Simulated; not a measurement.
**ThTe (CsCl type): equation of state and elastic constants**

How stiff is ThTe (CsCl type)? Energies and pressures are computed at volumes on both sides of the relaxed cell and fitted, then the elastic tensor.

Computed with an electronic-structure code (DFT PBE, scalar-relativistic, plane waves, PAW, unless a step's input says otherwise).

### 1 The structure to begin with

It takes space group Pm-3m (No. 221, cubic). The conventional cell has a = 3.850 Å, b = 3.850 Å, c = 3.850 Å, α = 90.00°, β = 90.00°, γ = 90.00°. Around Th (site symmetry m-3m) lie 8 Te at 3.33 Å. Te (site symmetry m-3m) is surrounded by 8 Th at 3.33 Å.

Coordinates:

```cif
data_structure
_symmetry_space_group_name_H-M 'Pm-3m'
_symmetry_Int_Tables_number 221
_cell_length_a 3.8503
_cell_length_b 3.8503
_cell_length_c 3.8503
_cell_angle_alpha 90.000
_cell_angle_beta 90.000
_cell_angle_gamma 90.000
_cell_volume 57.08
loop_
_atom_site_label
_atom_site_type_symbol
_atom_site_symmetry_multiplicity
_atom_site_Wyckoff_symbol
_atom_site_fract_x
_atom_site_fract_y
_atom_site_fract_z
_atom_site_occupancy
Th1 Th 1 a 0.00000 0.00000 0.00000 1
Te1 Te 1 b 0.50000 0.50000 0.50000 1
```

An earlier run at PBE left this cell at 28.541 Å³/atom and 0.01 GPa (10×10×10 mesh).

Volume factors to run: 0.980, 1.020, 0.960, 1.040, 1.070, 1.100, 0.945.

### 2 Scaling the volume by 0.980

Input file input.yaml:

```yaml
crystal:
  lattice:
    - [3.8245005776, 0.0, 0.0]
    - [0.0, 3.8245005776, 0.0]
    - [0.0, 0.0, 3.8245005776]
  atoms:
    - { symbol: Th, position: [0.0, 0.0, 0.0] }
    - { symbol: Te, position: [0.5, 0.5, 0.5] }
basis:
  ecutwfc: 420
  ecutrho_ratio: 4
kpoints:
  mp_grid: { grid: [10, 10, 10] }
hamiltonian:
  xc: pbe
scf:
  occupations: { method: gaussian, width: 0.05 }
output:
  forces: true
  stress: true
  eigenvalues: true
```

Log, cut to the lines that bear on the results:

```text
Warning: RAYON_NUM_THREADS=2 ignored (pool sized by the plan → 2); use --threads N
[...]
Pseudopotentials: kind: paw
Pseudopotential: Th, paw, valence charge 12, recommended cutoff 420 eV (normal), Th.paw
Pseudopotential: Te, paw, valence charge 16, recommended cutoff 420 eV (normal), Te.paw
Functional definition: PBE
[...]
Crystal: 2 atoms, lattice volume = 55.940 Å³
Basis set: ecut = 420 eV, 1045 PW (Γ), exchange–correlation on 54×54×54 points (8 copies of the dense FFT grid, shifted against one another)
Bands: 18, of which v1, the nominal top of the filled ones, is band 14 counted from 1 (13 counted from 0)
Symmetry: 48 space group operations
Space group: Pm-3m (ITA 221), of the structure as read, at distance tolerance 3.8e-5 Å
k-points: 56 of 1000
[...]
SCF iter   1: F=—  HF=-20215.812817 eV  |F-HF|=—  |Δ(HF+E_count)|=         —  Δρ=5.79e-3  dr2=1.63e-2  ethr=1.77e-3  ⟨swp⟩=5.6  Hψ=4647  notcnv=0
[...]
SCF iter   6: F=-20215.809312 eV  HF=-20215.809312 eV  |F-HF|=4.36e-8  |Δ(HF+E_count)|=   4.55e-8  Δρ=8.54e-6  dr2=2.50e-8  ethr=3.57e-10  ⟨swp⟩=6.9  Hψ=4973  notcnv=0
[...]
SCF converged after 6 iterations
Free energy (F): -20215.809312 eV
[...]
E sigma→0 (E₀):  -20215.808861 eV
Entropy (-TS):   -0.000901 eV (-0.450 meV/atom)
Fermi energy:    15.760306 eV
[...]
--- Forces (eV/Å), atoms counted from 1 ---
  atom   1  Th    -0.00000000    -0.00000000    -0.00000000
  atom   2  Te     0.00000000    -0.00000000     0.00000000
[...]
--- Stress (GPa, compression-positive) ---
        1.801287       0.000000       0.000000
        0.000000       1.801287      -0.000000
        0.000000       0.000000       1.801287
  P = ⅓ Tr σ = 1.8013 GPa (18.013 kbar)
--- Band table (eV; the first three rows and the last of 56) ---
  k-point 0: bands = ["-24.3707", "-21.8107", "-21.8107", "-21.8107", "-21.8065", "-21.8065", "-2.0356", "-2.0356", "-2.0356", "2.5709", "13.6267", "13.6267", "13.7280", "13.7280", "13.7280", "17.0693", "17.0693", "17.0693"]
[...]
```

Wall time 8.1 s (2 threads of an x86-64 CPU, shared host); peak memory 0.39 GiB.

Result: volume 27.970 Å³/atom, pressure 1.80 GPa, a metal on this mesh.

### 3 Volume × 1.020

Changes to input.yaml since step 2:

```diff
@@ -2,5 +2,5 @@
   lattice:
-    - [3.8245005776, 0.0, 0.0]
-    - [0.0, 3.8245005776, 0.0]
-    - [0.0, 0.0, 3.8245005776]
+    - [3.8758422822, 0.0, 0.0]
+    - [0.0, 3.8758422822, 0.0]
+    - [0.0, 0.0, 3.8758422822]
   atoms:
```

Log, cut to the lines that bear on the results:

```text
Warning: RAYON_NUM_THREADS=2 ignored (pool sized by the plan → 2); use --threads N
[...]
[... 4 set-up lines as earlier in the session ...]
[...]
Crystal: 2 atoms, lattice volume = 58.223 Å³
Basis set: ecut = 420 eV, 1141 PW (Γ), exchange–correlation on 54×54×54 points (8 copies of the dense FFT grid, shifted against one another)
Bands: 18, of which v1, the nominal top of the filled ones, is band 14 counted from 1 (13 counted from 0)
[... 1 set-up line as earlier in the session ...]
Space group: Pm-3m (ITA 221), of the structure as read, at distance tolerance 3.9e-5 Å
k-points: 56 of 1000
[...]
SCF iter   1: F=—  HF=-20215.813564 eV  |F-HF|=—  |Δ(HF+E_count)|=         —  Δρ=5.74e-3  dr2=1.72e-2  ethr=1.77e-3  ⟨swp⟩=5.5  Hψ=4636  notcnv=0
[...]
SCF iter   6: F=-20215.809886 eV  HF=-20215.809886 eV  |F-HF|=2.94e-8  |Δ(HF+E_count)|=   9.31e-8  Δρ=6.76e-6  dr2=1.92e-8  ethr=3.57e-10  ⟨swp⟩=7.2  Hψ=5277  notcnv=0
[...]
SCF converged after 6 iterations
Free energy (F): -20215.809886 eV
[...]
E sigma→0 (E₀):  -20215.809343 eV
Entropy (-TS):   -0.001086 eV (-0.543 meV/atom)
Fermi energy:    15.055587 eV
[...]
--- Forces (eV/Å), atoms counted from 1 ---
  atom   1  Th    -0.00000000     0.00000000     0.00000000
  atom   2  Te     0.00000000    -0.00000000    -0.00000000
[...]
--- Stress (GPa, compression-positive) ---
       -1.597721       0.000000       0.000000
        0.000000      -1.597721       0.000000
        0.000000       0.000000      -1.597721
  P = ⅓ Tr σ = -1.5977 GPa (-15.977 kbar)
--- Band table (eV; the first three rows and the last of 56) ---
  k-point 0: bands = ["-25.1871", "-22.4765", "-22.4765", "-22.4765", "-22.4725", "-22.4725", "-2.8416", "-2.8416", "-2.8416", "2.0529", "13.0163", "13.0163", "13.0163", "13.0510", "13.0510", "16.2977", "16.2977", "16.2977"]
[...]
```

Wall time 9.2 s (2 threads of an x86-64 CPU, shared host); peak memory 0.39 GiB.

This gives: volume 29.112 Å³/atom, pressure -1.60 GPa, no gap.

### 4 Volume × 0.960

Changes to input.yaml since step 3:

```diff
@@ -2,5 +2,5 @@
   lattice:
-    - [3.8758422822, 0.0, 0.0]
-    - [0.0, 3.8758422822, 0.0]
-    - [0.0, 0.0, 3.8758422822]
+    - [3.798304546, 0.0, 0.0]
+    - [0.0, 3.798304546, 0.0]
+    - [0.0, 0.0, 3.798304546]
   atoms:
```

Log, cut to the lines that bear on the results:

```text
Warning: RAYON_NUM_THREADS=2 ignored (pool sized by the plan → 2); use --threads N
[...]
[... 4 set-up lines as earlier in the session ...]
[...]
Crystal: 2 atoms, lattice volume = 54.799 Å³
Basis set: ecut = 420 eV, 1045 PW (Γ), exchange–correlation on 54×54×54 points (8 copies of the dense FFT grid, shifted against one another)
Bands: 18, of which v1, the nominal top of the filled ones, is band 14 counted from 1 (13 counted from 0)
[... 2 set-up lines as earlier in the session ...]
k-points: 56 of 1000
[...]
SCF iter   1: F=—  HF=-20215.792990 eV  |F-HF|=—  |Δ(HF+E_count)|=         —  Δρ=5.83e-3  dr2=1.62e-2  ethr=1.77e-3  ⟨swp⟩=5.6  Hψ=4646  notcnv=0
[...]
SCF iter   6: F=-20215.789492 eV  HF=-20215.789492 eV  |F-HF|=4.91e-8  |Δ(HF+E_count)|=   4.38e-9  Δρ=9.47e-6  dr2=3.12e-8  ethr=3.57e-10  ⟨swp⟩=6.9  Hψ=4940  notcnv=0
[...]
SCF converged after 6 iterations
Free energy (F): -20215.789492 eV
[...]
E sigma→0 (E₀):  -20215.789065 eV
Entropy (-TS):   -0.000855 eV (-0.427 meV/atom)
Fermi energy:    16.132519 eV
[...]
--- Forces (eV/Å), atoms counted from 1 ---
  atom   1  Th     0.00000000    -0.00000000    -0.00000000
  atom   2  Te     0.00000000     0.00000000     0.00000000
[...]
--- Stress (GPa, compression-positive) ---
        3.798228       0.000000       0.000000
       -0.000000       3.798228       0.000000
        0.000000       0.000000       3.798228
  P = ⅓ Tr σ = 3.7982 GPa (37.982 kbar)
--- Band table (eV; the first three rows and the last of 56) ---
  k-point 0: bands = ["-23.9412", "-21.4586", "-21.4586", "-21.4586", "-21.4543", "-21.4543", "-1.6115", "-1.6115", "-1.6115", "2.8457", "13.9305", "13.9305", "14.1068", "14.1068", "14.1068", "17.4749", "17.4749", "17.4749"]
[...]
```

Run time: 7.5 s. Hardware: 2 threads of an x86-64 CPU, shared host; peak memory 0.39 GiB.

In short: volume 27.399 Å³/atom, pressure 3.80 GPa, metallic.

### 5 At 1.040 of the relaxed volume

Changes to input.yaml since step 4:

```diff
@@ -2,5 +2,5 @@
   lattice:
-    - [3.798304546, 0.0, 0.0]
-    - [0.0, 3.798304546, 0.0]
-    - [0.0, 0.0, 3.798304546]
+    - [3.9010107945, 0.0, 0.0]
+    - [0.0, 3.9010107945, 0.0]
+    - [0.0, 0.0, 3.9010107945]
   atoms:
```

Log, cut to the lines that bear on the results:

```text
Warning: RAYON_NUM_THREADS=2 ignored (pool sized by the plan → 2); use --threads N
[...]
[... 4 set-up lines as earlier in the session ...]
[...]
Crystal: 2 atoms, lattice volume = 59.365 Å³
Basis set: ecut = 420 eV, 1189 PW (Γ), exchange–correlation on 54×54×54 points (8 copies of the dense FFT grid, shifted against one another)
Bands: 18, of which v1, the nominal top of the filled ones, is band 14 counted from 1 (13 counted from 0)
[... 2 set-up lines as earlier in the session ...]
k-points: 56 of 1000
[...]
SCF iter   1: F=—  HF=-20215.797014 eV  |F-HF|=—  |Δ(HF+E_count)|=         —  Δρ=5.72e-3  dr2=1.78e-2  ethr=1.77e-3  ⟨swp⟩=5.5  Hψ=4641  notcnv=0
[...]
SCF iter   6: F=-20215.793273 eV  HF=-20215.793273 eV  |F-HF|=3.26e-8  |Δ(HF+E_count)|=   8.41e-8  Δρ=7.11e-6  dr2=2.04e-8  ethr=3.57e-10  ⟨swp⟩=7.5  Hψ=5394  notcnv=0
[...]
SCF converged after 6 iterations
Free energy (F): -20215.793273 eV
[...]
E sigma→0 (E₀):  -20215.792656 eV
Entropy (-TS):   -0.001234 eV (-0.617 meV/atom)
Fermi energy:    14.721163 eV
[...]
--- Forces (eV/Å), atoms counted from 1 ---
  atom   1  Th    -0.00000000     0.00000000     0.00000000
  atom   2  Te     0.00000000     0.00000000     0.00000000
[...]
--- Stress (GPa, compression-positive) ---
       -3.038326       0.000000       0.000000
        0.000000      -3.038326       0.000000
        0.000000       0.000000      -3.038326
  P = ⅓ Tr σ = -3.0383 GPa (-30.383 kbar)
--- Band table (eV; the first three rows and the last of 56) ---
  k-point 0: bands = ["-25.5753", "-22.7915", "-22.7915", "-22.7915", "-22.7877", "-22.7877", "-3.2249", "-3.2249", "-3.2249", "1.8082", "12.6817", "12.6817", "12.6817", "12.7779", "12.7779", "15.8342", "15.9305", "15.9305"]
[...]
```

Run time: 8.1 s. Hardware: 2 threads of an x86-64 CPU, shared host; peak memory 0.4 GiB.

This gives: volume 29.683 Å³/atom, pressure -3.04 GPa, no gap.

### 6 Volume × 1.070

Changes to input.yaml since step 5:

```diff
@@ -2,5 +2,5 @@
   lattice:
-    - [3.9010107945, 0.0, 0.0]
-    - [0.0, 3.9010107945, 0.0]
-    - [0.0, 0.0, 3.9010107945]
+    - [3.9381655144, 0.0, 0.0]
+    - [0.0, 3.9381655144, 0.0]
+    - [0.0, 0.0, 3.9381655144]
   atoms:
```

Log, cut to the lines that bear on the results:

```text
Warning: RAYON_NUM_THREADS=2 ignored (pool sized by the plan → 2); use --threads N
[...]
[... 4 set-up lines as earlier in the session ...]
[...]
Crystal: 2 atoms, lattice volume = 61.078 Å³
Basis set: ecut = 420 eV, 1213 PW (Γ), exchange–correlation on 54×54×54 points (8 copies of the dense FFT grid, shifted against one another)
Bands: 18, of which v1, the nominal top of the filled ones, is band 14 counted from 1 (13 counted from 0)
[... 2 set-up lines as earlier in the session ...]
k-points: 56 of 1000
[...]
SCF iter   1: F=—  HF=-20215.754429 eV  |F-HF|=—  |Δ(HF+E_count)|=         —  Δρ=5.71e-3  dr2=1.90e-2  ethr=1.77e-3  ⟨swp⟩=5.4  Hψ=4611  notcnv=0
[...]
the search or the solves at the SCF's close seem to have found levels that the self-consistency loop had missed (the run counts 1). By its estimate they hold under 1e-12 electrons; where the run keeps them, the occupations were computed again with them
[...]
SCF converged after 7 iterations
Free energy (F): -20215.750449 eV
[...]
E sigma→0 (E₀):  -20215.749703 eV
Entropy (-TS):   -0.001492 eV (-0.746 meV/atom)
Fermi energy:    14.240270 eV
[...]
--- Forces (eV/Å), atoms counted from 1 ---
  atom   1  Th    -0.00000000     0.00000000     0.00000000
  atom   2  Te     0.00000000    -0.00000000     0.00000000
[...]
--- Stress (GPa, compression-positive) ---
       -4.923545       0.000000      -0.000000
        0.000000      -4.923545       0.000000
        0.000000       0.000000      -4.923545
  P = ⅓ Tr σ = -4.9235 GPa (-49.235 kbar)
--- Band table (eV; the first three rows and the last of 56) ---
  k-point 0: bands = ["-26.1343", "-23.2431", "-23.2431", "-23.2431", "-23.2395", "-23.2395", "-3.7770", "-3.7770", "-3.7770", "1.4576", "12.2041", "12.2041", "12.2041", "12.3852", "12.3852", "15.1350", "15.4012", "15.4012"]
[...]
```

It took 11 s on 2 threads of an x86-64 CPU, shared host; peak memory 0.4 GiB.

Read off: volume 30.539 Å³/atom, pressure -4.92 GPa, metallic.

### 7 At 1.100 of the relaxed volume

Changes to input.yaml since step 6:

```diff
@@ -2,5 +2,5 @@
   lattice:
-    - [3.9381655144, 0.0, 0.0]
-    - [0.0, 3.9381655144, 0.0]
-    - [0.0, 0.0, 3.9381655144]
+    - [3.9746320847, 0.0, 0.0]
+    - [0.0, 3.9746320847, 0.0]
+    - [0.0, 0.0, 3.9746320847]
   atoms:
```

Log, cut to the lines that bear on the results:

```text
Warning: RAYON_NUM_THREADS=2 ignored (pool sized by the plan → 2); use --threads N
[...]
[... 4 set-up lines as earlier in the session ...]
[...]
Crystal: 2 atoms, lattice volume = 62.790 Å³
Basis set: ecut = 420 eV, 1237 PW (Γ), exchange–correlation on 54×54×54 points (8 copies of the dense FFT grid, shifted against one another)
Bands: 18, of which v1, the nominal top of the filled ones, is band 14 counted from 1 (13 counted from 0)
[... 1 set-up line as earlier in the session ...]
Space group: Pm-3m (ITA 221), of the structure as read, at distance tolerance 4.0e-5 Å
k-points: 56 of 1000
[...]
SCF iter   1: F=—  HF=-20215.693196 eV  |F-HF|=—  |Δ(HF+E_count)|=         —  Δρ=5.70e-3  dr2=2.02e-2  ethr=1.77e-3  ⟨swp⟩=5.5  Hψ=4597  notcnv=0
[...]
the search or the solves at the SCF's close seem to have found levels that the self-consistency loop had missed (the run counts 1). By its estimate they hold under 1e-12 electrons; where the run keeps them, the occupations were computed again with them
[...]
SCF converged after 7 iterations
Free energy (F): -20215.689053 eV
[...]
E sigma→0 (E₀):  -20215.688179 eV
Entropy (-TS):   -0.001748 eV (-0.874 meV/atom)
Fermi energy:    13.783095 eV
[...]
--- Forces (eV/Å), atoms counted from 1 ---
  atom   1  Th    -0.00000000     0.00000000     0.00000000
  atom   2  Te     0.00000000     0.00000000     0.00000000
[...]
--- Stress (GPa, compression-positive) ---
       -6.521333       0.000000       0.000000
       -0.000000      -6.521333       0.000000
        0.000000       0.000000      -6.521333
  P = ⅓ Tr σ = -6.5213 GPa (-65.213 kbar)
--- Band table (eV; the first three rows and the last of 56) ---
  k-point 0: bands = ["-26.6670", "-23.6718", "-23.6718", "-23.6718", "-23.6684", "-23.6684", "-4.3032", "-4.3032", "-4.3032", "1.1250", "11.7532", "11.7532", "11.7532", "12.0114", "12.0114", "14.4777", "14.8964", "14.8964"]
[...]
```

Run time: 11 s. Hardware: 2 threads of an x86-64 CPU, shared host; peak memory 0.4 GiB.

Read off: volume 31.395 Å³/atom, pressure -6.52 GPa, a metal on this mesh.

### 8 At 0.945 of the relaxed volume

Changes to input.yaml since step 7:

```diff
@@ -2,5 +2,5 @@
   lattice:
-    - [3.9746320847, 0.0, 0.0]
-    - [0.0, 3.9746320847, 0.0]
-    - [0.0, 0.0, 3.9746320847]
+    - [3.7784177704, 0.0, 0.0]
+    - [0.0, 3.7784177704, 0.0]
+    - [0.0, 0.0, 3.7784177704]
   atoms:
```

Log, cut to the lines that bear on the results:

```text
Warning: RAYON_NUM_THREADS=2 ignored (pool sized by the plan → 2); use --threads N
[...]
[... 4 set-up lines as earlier in the session ...]
[...]
Crystal: 2 atoms, lattice volume = 53.942 Å³
Basis set: ecut = 420 eV, 1021 PW (Γ), exchange–correlation on 54×54×54 points (8 copies of the dense FFT grid, shifted against one another)
Bands: 18, of which v1, the nominal top of the filled ones, is band 14 counted from 1 (13 counted from 0)
[... 2 set-up lines as earlier in the session ...]
k-points: 56 of 1000
[...]
SCF iter   1: F=—  HF=-20215.768480 eV  |F-HF|=—  |Δ(HF+E_count)|=         —  Δρ=5.87e-3  dr2=1.62e-2  ethr=1.77e-3  ⟨swp⟩=5.6  Hψ=4640  notcnv=0
[...]
SCF iter   6: F=-20215.764854 eV  HF=-20215.764854 eV  |F-HF|=5.05e-8  |Δ(HF+E_count)|=   4.97e-8  Δρ=9.94e-6  dr2=3.48e-8  ethr=3.57e-10  ⟨swp⟩=6.9  Hψ=4944  notcnv=0
[...]
SCF converged after 6 iterations
Free energy (F): -20215.764854 eV
[...]
E sigma→0 (E₀):  -20215.764440 eV
Entropy (-TS):   -0.000827 eV (-0.414 meV/atom)
Fermi energy:    16.421296 eV
[...]
--- Forces (eV/Å), atoms counted from 1 ---
  atom   1  Th    -0.00000000     0.00000000     0.00000000
  atom   2  Te    -0.00000000    -0.00000000     0.00000000
[...]
--- Stress (GPa, compression-positive) ---
        5.444379      -0.000000      -0.000000
       -0.000000       5.444379       0.000000
       -0.000000       0.000000       5.444379
  P = ⅓ Tr σ = 5.4444 GPa (54.444 kbar)
--- Band table (eV; the first three rows and the last of 56) ---
  k-point 0: bands = ["-23.6092", "-21.1854", "-21.1854", "-21.1854", "-21.1810", "-21.1810", "-1.2836", "-1.2836", "-1.2836", "3.0592", "14.1659", "14.1659", "14.4018", "14.4018", "14.4018", "17.7884", "17.7884", "17.7884"]
[...]
```

Run time: 9.7 s. Hardware: 2 threads of an x86-64 CPU, shared host; peak memory 0.39 GiB.

In short: volume 26.971 Å³/atom, pressure 5.44 GPa, a metal on this mesh.

### 9 Energy and pressure against volume

Energies have the smearing extrapolated to zero and count from the lowest point.

```
volume (Å³/atom)  energy (meV/atom)  pressure (GPa)  gap (eV)
          26.971              25.36            5.44     metal
          27.399              13.05            3.80     metal
          27.970               3.15            1.80     metal
          28.541               0.00            0.01     metal
          29.112               2.91           -1.60     metal
          29.683              11.25           -3.04     metal
          30.539              32.73           -4.92     metal
          31.395              63.49           -6.52     metal
```

volume (Å³/atom), energy (meV/atom) and a bar:
```
    26.97       25.4 ############
    27.40       13.0 ######
    27.97        3.1 #
    28.54        0.0 
    29.11        2.9 #
    29.68       11.3 #####
    30.54       32.7 ###############
    31.40       63.5 ##############################
```

### 10 Elastic constants, atoms relaxed

Changes to input.yaml since step 8:

```diff
@@ -2,5 +2,5 @@
   lattice:
-    - [3.7784177704, 0.0, 0.0]
-    - [0.0, 3.7784177704, 0.0]
-    - [0.0, 0.0, 3.7784177704]
+    - [3.8503425816, 0.0, 0.0]
+    - [0.0, 3.8503425816, 0.0]
+    - [0.0, 0.0, 3.8503425816]
   atoms:
@@ -21 +21,4 @@
   eigenvalues: true
+elastic:
+  mode: relaxed_ion
+  stencil: two_point
```

Log, cut to the lines that bear on the results:

```text
Warning: RAYON_NUM_THREADS=2 ignored (pool sized by the plan → 2); use --threads N
[...]
[... 4 set-up lines as earlier in the session ...]
[...]
Crystal: 2 atoms, lattice volume = 57.082 Å³
Basis set: ecut = 420 eV, 1141 PW (Γ), exchange–correlation on 54×54×54 points (8 copies of the dense FFT grid, shifted against one another)
Bands: 18, of which v1, the nominal top of the filled ones, is band 14 counted from 1 (13 counted from 0)
[... 2 set-up lines as earlier in the session ...]
k-points: 56 of 1000
[...]
SCF iter   1: F=—  HF=-20215.819209 eV  |F-HF|=—  |Δ(HF+E_count)|=         —  Δρ=5.76e-3  dr2=1.67e-2  ethr=1.77e-3  ⟨swp⟩=5.5  Hψ=4650  notcnv=0
[...]
  moduli (Voigt/Reuss/Hill, GPa): K = 84.81/84.81/84.81   G = 52.36/52.11/52.24   E = 130.01   ν = 0.245
  mechanically stable: yes (min eigenvalue of sym C = 49.37 GPa)
  strain η (Voigt 11):  stress-route row diagonal C_11 = 160.61 GPa, energy-path curvature d²(F+E_count+ΔE)/dδ²/Ω₀ = 160.64 GPa
         δ    σ_11 (GPa)             F (eV)   n_scf  n_hpsi   n_pw
    -2.000e-3      -0.3333      -20215.8155277       8   47926   1141   relax 0 steps, max|allowed force component| 1.97e-31 eV/Å
     2.000e-3       0.3091      -20215.8155415       6   39360   1141   relax 0 steps, max|allowed force component| 6.31e-30 eV/Å
  strain η (Voigt 23):  stress-route row diagonal C_44 = 49.37 GPa, energy-path curvature d²(F+E_count+ΔE)/dδ²/Ω₀ = 49.40 GPa
         δ    σ_23 (GPa)             F (eV)   n_scf  n_hpsi   n_pw
    -2.000e-3      -0.0987      -20215.8156134       7   68615   1141   relax 0 steps, max|allowed force component| 1.97e-31 eV/Å
     2.000e-3       0.0987      -20215.8156134       5   59653   1141   relax 0 steps, max|allowed force component| 3.16e-30 eV/Å
```

Wall time 88 s (2 threads of an x86-64 CPU, shared host); peak memory 0.52 GiB.

This gives: volume 28.541 Å³/atom, pressure 0.01 GPa, no gap.

The elastic tensor (GPa, Voigt order xx, yy, zz, yz, xz, xy, in the frame of the lattice vectors):

```
160.6  46.9  46.9   0.0   0.0   0.0
 46.9 160.6  46.9   0.0   0.0   0.0
 46.9  46.9 160.6   0.0   0.0   0.0
  0.0   0.0   0.0  49.4   0.0   0.0
  0.0   0.0   0.0   0.0  49.4   0.0
  0.0   0.0   0.0   0.0   0.0  49.4
```

| modulus (GPa) | Voigt | Reuss | Hill |
| --- | --- | --- | --- |
| bulk | 84.8 | 84.8 | 84.8 |
| shear | 52.4 | 52.1 | 52.3 |

Young's modulus along Cartesian directions: [100] 139, [010] 139, [001] 139, [110] 128, [101] 128, [011] 128, [111] 124 GPa.

### 11 What came out

```
          quantity            value
                V0   28.541 Å³/atom
                B0           85 GPa
               B0′              4.5
scatter of the fit   0.005 meV/atom
     C11, C12, C44  161, 47, 49 GPa
    K, G, E (Hill)  85, 52, 130 GPa
   Poisson's ratio             0.24
```

In words: A third-order Birch–Murnaghan fit puts the minimum at 28.54 Å³/atom with a bulk modulus of 85 GPa. One per cent of compression takes about 0.85 GPa. All eigenvalues of the tensor are positive, so the cell is mechanically stable. K/G = 1.62 lies under Pugh's 1.75, an empirical mark of brittle behaviour drawn from metals, and the universal anisotropy index of 0.02 is close to the isotropic zero. The bulk moduli from the tensor and from the fit agree within 1 %. These are values at 0 K without zero-point motion. Spin–orbit coupling is left out, though the cell holds Th; in elements this heavy it can shift levels and gaps by tenths of an eV.
